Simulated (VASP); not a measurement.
# SnSe: the band gap up a ladder of functionals, part 2 of 7

Which functional reproduces the measured band gap of SnSe, and what does it cost? LASPH is on for some levels and off for others; the table marks which. The start is a cell from a database of measured crystal structures.

VASP 6.6.1, plane waves and PAW; the level of theory is named at each step.

Still holding for the runs below: Spin-orbit coupling is off here; it can split and shift levels that hold much weight on Sn by tenths of an eV or more.

So far, least gap on mesh and path (eV): step 2 (bands, level LDA, k 2×4×3) 0.478.

The database entry behind the starting cell differs from later determinations by our own check (a about 1 % short), so it need not match the best structure at ambient conditions.

### 3. Bands with PBEsol, k 2×4×3

This step: PBEsol; plane waves and PAW (Sn_d, Se) (VASP 6.6.1).

PBEsol restores the gradient expansion of exchange and is tuned for the cells of solids.

Input file INCAR:

```
SYSTEM = SnSe
PREC = Accurate
ENCUT = 400
EDIFF = 1E-06
NELM = 100
ISMEAR = 0
SIGMA = 0.02
LREAL = .FALSE.
ALGO = Normal
GGA = PS
NBANDS = 61
LORBIT = 11
LWAVE = .FALSE.
LCHARG = .FALSE.
KPAR = 2
NCORE = 4
```

Input file POSCAR:

```
SnSe
1.0
   11.3700000000      0.0000000000      0.0000000000
    0.0000000000      4.1860000000      0.0000000000
    0.0000000000      0.0000000000      4.4390000000
Sn Se
4 4
Direct
    0.1187000000      0.2500000000      0.0988000000
    0.3813000000      0.7500000000      0.5988000000
    0.6187000000      0.2500000000      0.4012000000
    0.8813000000      0.7500000000      0.9012000000
    0.8555000000      0.2500000000      0.4828000000
    0.6445000000      0.7500000000      0.9828000000
    0.3555000000      0.2500000000      0.0172000000
    0.1445000000      0.7500000000      0.5172000000
```

Input file KPOINTS:

```
Automatic mesh
0
Gamma
2 4 3
0 0 0
```

Input file KPOINTS_OPT:

```
Line mode
12
Line-mode
Reciprocal
  0.00000000   0.00000000   0.00000000 GAMMA
  0.00000000   0.50000000   0.00000000 X

  0.00000000   0.50000000   0.00000000 X
  0.00000000   0.50000000   0.50000000 S

  0.00000000   0.50000000   0.50000000 S
  0.00000000   0.00000000   0.50000000 Y

  0.00000000   0.00000000   0.50000000 Y
  0.00000000   0.00000000   0.00000000 GAMMA

  0.00000000   0.00000000   0.00000000 GAMMA
  0.50000000   0.00000000   0.00000000 Z

  0.50000000   0.00000000   0.00000000 Z
  0.50000000   0.50000000   0.00000000 U

  0.50000000   0.50000000   0.00000000 U
  0.50000000   0.50000000   0.50000000 R

  0.50000000   0.50000000   0.50000000 R
  0.50000000   0.00000000   0.50000000 T

  0.50000000   0.00000000   0.50000000 T
  0.50000000   0.00000000   0.00000000 Z

  0.00000000   0.00000000   0.50000000 Y
  0.50000000   0.00000000   0.50000000 T

  0.50000000   0.50000000   0.00000000 U
  0.00000000   0.50000000   0.00000000 X

  0.00000000   0.50000000   0.50000000 S
  0.50000000   0.50000000   0.50000000 R
```

PAW data sets: Sn_d and Se (PBE family, release 64).

Command:

```console
$ mpirun -np 8 vasp_std
```

Numbers of over 12 decimals in the logs are rounded to 6 here.

The log of the run:

```text
[banner, memory and clock lines left out]
running    8 mpi-ranks, on    1 nodes
 distrk:  each k-point on    4 cores,    2 groups
 distr:  one band on    4 cores,    1 groups

 POSCAR found type information on POSCAR SnSe
 POSCAR found :  2 types and       8 ions
 [... a notice as in an earlier step ...]

 LDA part: xc-table for (Slater+PW92), standard interpolation
 POSCAR, INCAR and KPOINTS ok, starting setup
 FFT: planning ... GRIDC
 FFT: planning ... GRID_SOFT
 FFT: planning ... GRID
 WAVECAR not read
 entering main loop
       N       E                     dE             d eps       ncg     rms          rms(c)
DAV:   1     0.786152592950E+03    0.78615E+03   -0.30365E+04  1607   0.144E+03
DAV:   2     0.103969827344E+03   -0.68218E+03   -0.64270E+03  1464   0.454E+02
DAV:   3    -0.278119617880E+02   -0.13178E+03   -0.12576E+03  1681   0.162E+02
DAV:   4    -0.364088805817E+02   -0.85969E+01   -0.84951E+01  1712   0.441E+01
DAV:   5    -0.366221063182E+02   -0.21323E+00   -0.21307E+00  1691   0.766E+00    0.653E+00
DAV:   6    -0.359416160256E+02    0.68049E+00   -0.67813E-01  1970   0.490E+00    0.399E+00
DAV:   7    -0.359171586324E+02    0.24457E-01   -0.45984E-01  2000   0.226E+00    0.139E+00
DAV:   8    -0.359096497200E+02    0.75089E-02   -0.41587E-02  1916   0.124E+00    0.348E-01
DAV:   9    -0.359095536927E+02    0.96027E-04   -0.52726E-03  1707   0.445E-01    0.107E-01
DAV:  10    -0.359095249912E+02    0.28702E-04   -0.61490E-04  1873   0.131E-01    0.504E-02
DAV:  11    -0.359095579186E+02   -0.32927E-04   -0.18867E-04  2011   0.666E-02    0.267E-02
DAV:  12    -0.359095421171E+02    0.15802E-04   -0.30925E-05  1892   0.307E-02    0.782E-03
DAV:  13    -0.359095423798E+02   -0.26275E-06   -0.61391E-06  1416   0.750E-03
   1 F= -.35909542E+02 E0= -.35909542E+02  d E =-.725970E-11
 Start KPOINTS_OPT (optional k-point list driver)
k-point batch [1-12\144]
       N       E                     dE             ncg
DAV:   1     0.235326151740E+04   -0.75775E+04     1628
DAV:   2    -0.580818370827E+04   -0.81614E+04     1464
DAV:   3    -0.737690278825E+04   -0.15687E+04     1615
DAV:   4    -0.748145330975E+04   -0.10455E+03     1736
DAV:   5    -0.748414947072E+04   -0.26962E+01     1704
DAV:   6    -0.748424695622E+04   -0.97486E-01     1986
DAV:   7    -0.748424964538E+04   -0.26892E-02     2048
DAV:   8    -0.748424967502E+04   -0.29639E-04     1989
DAV:   9    -0.748424967574E+04   -0.71949E-06     1176
[...]
k-point batch [133-144\144]
       N       E                     dE             ncg
DAV:   1     0.217606751758E+04   -0.25285E+05     1593
DAV:   2    -0.616156764831E+04   -0.83376E+04     1480
DAV:   3    -0.769772401199E+04   -0.15362E+04     1798
DAV:   4    -0.778654860125E+04   -0.88825E+02     1752
DAV:   5    -0.778870496460E+04   -0.21564E+01     1712
DAV:   6    -0.778878847359E+04   -0.83509E-01     2031
DAV:   7    -0.778879074714E+04   -0.22735E-02     1960
DAV:   8    -0.778879077879E+04   -0.31652E-04     2050
DAV:   9    -0.778879077959E+04   -0.79902E-06     1152
```

It took 46 s on 8 MPI ranks of Intel Xeon 6975P-C (Granite Rapids), shared host; peak memory 1.5 GiB; 6.1 min of CPU time.

From OUTCAR (step 3):

```text
 Found     12 irreducible k-points:

   NELECT =      80.0000    total number of electrons

 E-fermi :   5.5167

 k-point     1 :       0.0000    0.0000    0.0000
  band No.  band energies     occupation
    ...
     36       3.6475      2.00000
     37       3.8691      2.00000
     38       4.3094      2.00000
     39       4.7263      2.00000
     40       4.8954      2.00000
     41       6.1141      0.00000
     42       8.2207      0.00000
     43       8.3404      0.00000
     44       8.3745      0.00000
     45       8.6379      0.00000
    ...

 k-point     2 :       0.5000    0.0000    0.0000
  band No.  band energies     occupation
    ...
     36       3.3336      2.00000
     37       3.5677      2.00000
     38       3.5677      2.00000
     39       4.8613      2.00000
     40       4.8613      2.00000
     41       7.9258      0.00000
     42       7.9258      0.00000
     43       8.1549      0.00000
     44       8.1549      0.00000
     45       9.0614      0.00000
    ...

  Total        2.3453142     -1.8056320     -1.8888746      0.0000000     -0.0000000      0.0000000
  in kB       17.7855290    -13.6928861    -14.3241504      0.0000000     -0.0000000      0.0000000
  external PRESSURE =      -3.4105025 kB  Pullay stress =       0.0000000 kB

 POSITION                                       TOTAL-FORCE (eV/Angst)
 -----------------------------------------------------------------------------------
      1.34962      1.04650      0.43857        -0.148137      0.000000      0.045345
      4.33538      3.13950      2.65807         0.148137     -0.000000      0.045345
      7.03462      1.04650      1.78093        -0.148137      0.000000     -0.045345
     10.02038      3.13950      4.00043         0.148137      0.000000     -0.045345
      9.72703      1.04650      2.14315         0.291826     -0.000000      0.058119
      7.32797      3.13950      4.36265        -0.291826      0.000000      0.058119
      4.04203      1.04650      0.07635         0.291826      0.000000     -0.058119
      1.64297      3.13950      2.29585        -0.291826      0.000000     -0.058119
 -----------------------------------------------------------------------------------
    total drift:                                0.000000      0.000000     -0.000000

  FREE ENERGIE OF THE ION-ELECTRON SYSTEM (eV)
  ---------------------------------------------------
  free  energy   TOTEN  =       -35.9095423798 eV

  energy  without entropy=      -35.9095423798  energy(sigma->0) =      -35.90954238

 total charge
# of ion       s       p       d       tot
------------------------------------------
    1        1.335   0.761   9.999  12.095
    2        1.335   0.761   9.999  12.095
    3        1.335   0.761   9.999  12.095
    4        1.335   0.761   9.999  12.095
    5        1.476   2.311   0.026   3.813
    6        1.476   2.311   0.026   3.813
    7        1.476   2.311   0.026   3.813
    8        1.476   2.311   0.026   3.813
--------------------------------------------------
tot         11.243  12.290  40.099  63.631

[... 9 parts as in an earlier step ...]

[... 5 further parts left out ...]
```

The PAW data sets were made with PBE, which is usual practice but a small mismatch for other functionals.

This step gave:

```yaml
free_energy_toten: -35.91 eV
fermi_energy: 5.517 eV
pressure: -0.3411 GPa
least_gap_on_mesh_and_path: 0.4875 eV
least_direct_gap_on_mesh_and_path: 0.6235 eV
```

Electronic bands along the path, in eV, zero at the valence-band top; v1 is the highest filled band, c1 the lowest empty one:

```
          point     v4     v3     v2     v1    c1    c2    c3    c4
              Γ  -1.56  -1.12  -0.70  -0.53  0.68  2.79  2.91  2.94
0.45 of the way  -1.53  -0.80  -0.70  -0.38  1.06  1.12  2.39  2.60
              X  -1.01  -1.01  -0.81  -0.81  0.94  0.94  1.39  1.39
0.55 of the way  -2.10  -2.10  -0.98  -0.98  1.46  1.46  3.07  3.07
              S  -2.32  -2.32  -1.47  -1.47  2.72  2.72  3.04  3.04
0.55 of the way  -1.34  -1.34  -0.81  -0.81  1.35  1.35  2.65  2.65
              Y  -0.88  -0.88  -0.33  -0.33  1.17  1.17  1.51  1.51
0.55 of the way  -1.25  -1.18  -0.56  -0.38  0.97  1.46  2.18  2.26
              Γ  -1.56  -1.12  -0.70  -0.53  0.68  2.79  2.91  2.94
0.55 of the way  -1.81  -1.66  -0.65  -0.53  1.62  2.56  2.67  3.13
              Z  -1.86  -1.86  -0.57  -0.57  2.50  2.50  2.72  2.72
0.55 of the way  -1.59  -1.59  -0.47  -0.47  1.38  1.38  2.25  2.25
              U  -1.06  -1.06  -1.06  -1.06  1.43  1.43  1.43  1.43
0.45 of the way  -1.45  -1.45  -1.45  -1.45  2.23  2.23  2.23  2.23
              R  -1.51  -1.51  -1.51  -1.51  2.46  2.46  2.46  2.46
0.45 of the way  -1.77  -1.77  -1.24  -1.24  2.38  2.38  3.14  3.14
              T  -0.58  -0.58  -0.31  -0.31  1.15  1.15  1.58  1.58
0.55 of the way  -1.34  -1.34  -0.64  -0.64  1.98  1.98  2.53  2.53
              Z  -1.86  -1.86  -0.57  -0.57  2.50  2.50  2.72  2.72
      jump to Y  -0.88  -0.88  -0.33  -0.33  1.17  1.17  1.51  1.51
0.55 of the way  -0.67  -0.67  -0.29  -0.29  1.08  1.08  1.55  1.55
              T  -0.58  -0.58  -0.31  -0.31  1.15  1.15  1.58  1.58
      jump to U  -1.06  -1.06  -1.06  -1.06  1.43  1.43  1.43  1.43
0.45 of the way  -1.11  -1.11  -0.91  -0.91  1.14  1.14  1.52  1.52
              X  -1.01  -1.01  -0.81  -0.81  0.94  0.94  1.39  1.39
      jump to S  -2.32  -2.32  -1.47  -1.47  2.72  2.72  3.04  3.04
```

Of the projections kept (Sn, Se), the largest for each band there, as a share of the weight inside these atoms' spheres; weight between the spheres isn't counted:

```
point       v4       v3       v2       v1       c1       c2       c3       c4
    Γ  Se 0.83  Se 0.57  Se 0.74  Se 0.70  Sn 0.87  Sn 0.70  Sn 0.61  Sn 0.58
    X  Se 0.55  Se 0.55  Sn 0.50  Sn 0.50  Sn 0.69  Sn 0.69  Sn 0.60  Sn 0.60
    S  Se 0.56  Se 0.56  Se 0.67  Se 0.67  Sn 0.63  Sn 0.63  Se 0.53  Se 0.53
    Y  Sn 0.51  Sn 0.51  Sn 0.53  Sn 0.53  Sn 0.69  Sn 0.69  Sn 0.82  Sn 0.82
    Γ  Se 0.83  Se 0.57  Se 0.74  Se 0.70  Sn 0.87  Sn 0.70  Sn 0.61  Sn 0.58
    Z  Se 0.80  Se 0.80  Se 0.74  Se 0.74  Sn 0.62  Sn 0.62  Sn 0.67  Sn 0.67
```

Force by atom:

```
atom  x (eV/Å)  y (eV/Å)  z (eV/Å)   size
 Sn1    -0.148     0.000     0.045  0.155
 Sn2     0.148     0.000     0.045  0.155
 Sn3    -0.148     0.000    -0.045  0.155
 Sn4     0.148     0.000    -0.045  0.155
 Se5     0.292     0.000     0.058  0.298
 Se6    -0.292     0.000     0.058  0.298
 Se7     0.292     0.000    -0.058  0.298
 Se8    -0.292     0.000    -0.058  0.298
```

The gap is 0.49 eV, indirect. Against LDA that is +0.01 eV; the cost is about the same.

### 4. Bands with PBE, k 2×4×3

This step: PBE; plane waves and PAW (Sn_d, Se) (VASP 6.6.1).

PBE, the usual starting point, adds the gradient of the density.

Changes to INCAR since step 3:

```diff
@@ -9,3 +9,3 @@
 ALGO = Normal
-GGA = PS
+GGA = PE
 NBANDS = 61
```

POSCAR is that of step 3.

KPOINTS is that of step 3.

KPOINTS_OPT is that of step 3.

Command:

```console
$ mpirun -np 8 vasp_std
```

The log of the run:

```text
[banner, memory and clock lines left out]
running    8 mpi-ranks, on    1 nodes
[...]
LDA part: xc-table for (Slater+PW92), standard interpolation
 POSCAR, INCAR and KPOINTS ok, starting setup
[...]
entering main loop
       N       E                     dE             d eps       ncg     rms          rms(c)
DAV:   1     0.791342811313E+03    0.79134E+03   -0.30425E+04  1607   0.144E+03
DAV:   2     0.107151860629E+03   -0.68419E+03   -0.64438E+03  1464   0.456E+02
DAV:   3    -0.248024112465E+02   -0.13195E+03   -0.12592E+03  1668   0.162E+02
DAV:   4    -0.333093331758E+02   -0.85069E+01   -0.84086E+01  1728   0.440E+01
[...]
DAV:  11    -0.327789768848E+02   -0.64190E-04   -0.18653E-04  2006   0.681E-02    0.250E-02
DAV:  12    -0.327789643763E+02    0.12509E-04   -0.23242E-05  1682   0.228E-02    0.832E-03
DAV:  13    -0.327789643519E+02    0.24313E-07   -0.57166E-06  1443   0.734E-03
   1 F= -.32778964E+02 E0= -.32778964E+02  d E =-.147129E-40
 Start KPOINTS_OPT (optional k-point list driver)
k-point batch [1-12\144]
       N       E                     dE             ncg
DAV:   1     0.246106445902E+04   -0.74697E+04     1633
DAV:   2    -0.572156292815E+04   -0.81826E+04     1472
DAV:   3    -0.729058090468E+04   -0.15690E+04     1610
DAV:   4    -0.739385038715E+04   -0.10327E+03     1744
DAV:   5    -0.739646410823E+04   -0.26137E+01     1704
DAV:   6    -0.739656002842E+04   -0.95920E-01     1954
DAV:   7    -0.739656315937E+04   -0.31309E-02     2016
DAV:   8    -0.739656319179E+04   -0.32415E-04     1999
DAV:   9    -0.739656319260E+04   -0.81292E-06     1152
[...]
k-point batch [133-144\144]
       N       E                     dE             ncg
DAV:   1     0.228871064182E+04   -0.25173E+05     1593
DAV:   2    -0.606891211853E+04   -0.83576E+04     1472
DAV:   3    -0.760684299165E+04   -0.15379E+04     1785
DAV:   4    -0.769575363298E+04   -0.88911E+02     1768
DAV:   5    -0.769787586753E+04   -0.21222E+01     1688
DAV:   6    -0.769795848155E+04   -0.82614E-01     2047
DAV:   7    -0.769796049862E+04   -0.20171E-02     1992
DAV:   8    -0.769796052681E+04   -0.28190E-04     2066
DAV:   9    -0.769796052750E+04   -0.68674E-06     1120
```

Run time: 47 s. Hardware: 8 MPI ranks; peak memory 1.5 GiB.

From OUTCAR (step 4):

```text
  Total        6.3006782      2.1162570      2.0192919      0.0000000      0.0000000      0.0000000
  in kB       47.7807593     16.0484892     15.3131610      0.0000000      0.0000000      0.0000000
  external PRESSURE =      26.3808032 kB  Pullay stress =       0.0000000 kB

 POSITION                                       TOTAL-FORCE (eV/Angst)
 -----------------------------------------------------------------------------------
      1.34962      1.04650      0.43857        -0.219588      0.000000     -0.003920
      4.33538      3.13950      2.65807         0.219588      0.000000     -0.003920
      7.03462      1.04650      1.78093        -0.219588     -0.000000      0.003920
     10.02038      3.13950      4.00043         0.219588      0.000000      0.003920
      9.72703      1.04650      2.14315         0.332213     -0.000000      0.015912
      7.32797      3.13950      4.36265        -0.332213      0.000000      0.015912
      4.04203      1.04650      0.07635         0.332213     -0.000000     -0.015912
      1.64297      3.13950      2.29585        -0.332213      0.000000     -0.015912
 -----------------------------------------------------------------------------------
    total drift:                                0.000000      0.000000     -0.000000

  FREE ENERGIE OF THE ION-ELECTRON SYSTEM (eV)
  ---------------------------------------------------
  free  energy   TOTEN  =       -32.7789643519 eV

  energy  without entropy=      -32.7789643519  energy(sigma->0) =      -32.77896435

[... 2 parts as in an earlier step ...]

[... 1 further part left out ...]
[key lines of the parts left out:]
E-fermi :   5.7588
```

At this level the cell is under a pressure of 2.6 GPa, so at these settings it is away from equilibrium.

Electronic bands along the path, in eV, zero at the valence-band top; v1 is the highest filled band, c1 the lowest empty one:

```
          point     v4     v3     v2     v1    c1    c2    c3    c4
              Γ  -1.57  -1.11  -0.70  -0.53  0.74  2.84  2.99  3.02
0.45 of the way  -1.53  -0.79  -0.70  -0.37  1.12  1.17  2.43  2.64
              X  -0.99  -0.99  -0.80  -0.80  1.01  1.01  1.44  1.44
0.55 of the way  -2.09  -2.09  -0.98  -0.98  1.50  1.50  3.10  3.10
              S  -2.30  -2.30  -1.46  -1.46  2.76  2.76  3.07  3.07
0.55 of the way  -1.34  -1.34  -0.80  -0.80  1.40  1.40  2.69  2.69
              Y  -0.84  -0.84  -0.31  -0.31  1.22  1.22  1.55  1.55
0.55 of the way  -1.24  -1.17  -0.56  -0.37  1.03  1.51  2.21  2.31
              Γ  -1.57  -1.11  -0.70  -0.53  0.74  2.84  2.99  3.02
0.55 of the way  -1.79  -1.67  -0.65  -0.53  1.66  2.64  2.75  3.17
              Z  -1.87  -1.87  -0.57  -0.57  2.57  2.57  2.77  2.77
0.55 of the way  -1.58  -1.58  -0.46  -0.46  1.43  1.43  2.30  2.30
              U  -1.04  -1.04  -1.04  -1.04  1.47  1.47  1.47  1.47
0.45 of the way  -1.44  -1.44  -1.44  -1.44  2.27  2.27  2.27  2.27
              R  -1.51  -1.51  -1.51  -1.51  2.52  2.52  2.52  2.52
0.45 of the way  -1.76  -1.76  -1.23  -1.23  2.42  2.42  3.18  3.18
              T  -0.56  -0.56  -0.29  -0.29  1.20  1.20  1.61  1.61
0.55 of the way  -1.32  -1.32  -0.64  -0.64  2.03  2.03  2.56  2.56
              Z  -1.87  -1.87  -0.57  -0.57  2.57  2.57  2.77  2.77
      jump to Y  -0.84  -0.84  -0.31  -0.31  1.22  1.22  1.55  1.55
0.55 of the way  -0.65  -0.65  -0.27  -0.27  1.14  1.14  1.58  1.58
              T  -0.56  -0.56  -0.29  -0.29  1.20  1.20  1.61  1.61
      jump to U  -1.04  -1.04  -1.04  -1.04  1.47  1.47  1.47  1.47
0.45 of the way  -1.09  -1.09  -0.90  -0.90  1.19  1.19  1.57  1.57
              X  -0.99  -0.99  -0.80  -0.80  1.01  1.01  1.44  1.44
      jump to S  -2.30  -2.30  -1.46  -1.46  2.76  2.76  3.07  3.07
```

Of the projections kept (Sn, Se), the largest for each band there, as a share of the weight inside these atoms' spheres; weight between the spheres isn't counted:

```
point       v4       v3       v2       v1       c1       c2       c3       c4
    Γ  Se 0.84  Se 0.57  Se 0.74  Se 0.70  Sn 0.86  Sn 0.70  Sn 0.62  Sn 0.58
    X  Se 0.53  Se 0.53  Sn 0.50  Sn 0.50  Sn 0.69  Sn 0.69  Sn 0.60  Sn 0.60
    S  Se 0.56  Se 0.56  Se 0.67  Se 0.67  Sn 0.63  Sn 0.63  Se 0.52  Se 0.52
    Y  Sn 0.51  Sn 0.51  Sn 0.53  Sn 0.53  Sn 0.70  Sn 0.70  Sn 0.83  Sn 0.83
    Γ  Se 0.84  Se 0.57  Se 0.74  Se 0.70  Sn 0.86  Sn 0.70  Sn 0.62  Sn 0.58
    Z  Se 0.81  Se 0.81  Se 0.74  Se 0.74  Sn 0.62  Sn 0.62  Sn 0.68  Sn 0.68
```

The gap is 0.55 eV, indirect. Against LDA that is +0.07 eV; the cost is about the same.

[end of part 2 of 7]

[Lines on the potential files, build, host, timing and source positions are cut from VASP's logs without a mark.]

[Logs are printed without paths, hosts, clocks, repeated set-up lines and the standing remarks that a program may print on its own settings, such as how far it seeks lower states.]

[Hosts, paths, dates, database ids (printed as entryN), source tags and the programs' standing remarks are cut or masked in the printed files.]

[A measured line is paired with the nearest computed mode of its activity, which favours agreement.]

[In band tables of VASP the shares of atoms and orbitals are scaled to a sum of 1 inside the atoms' spheres.]
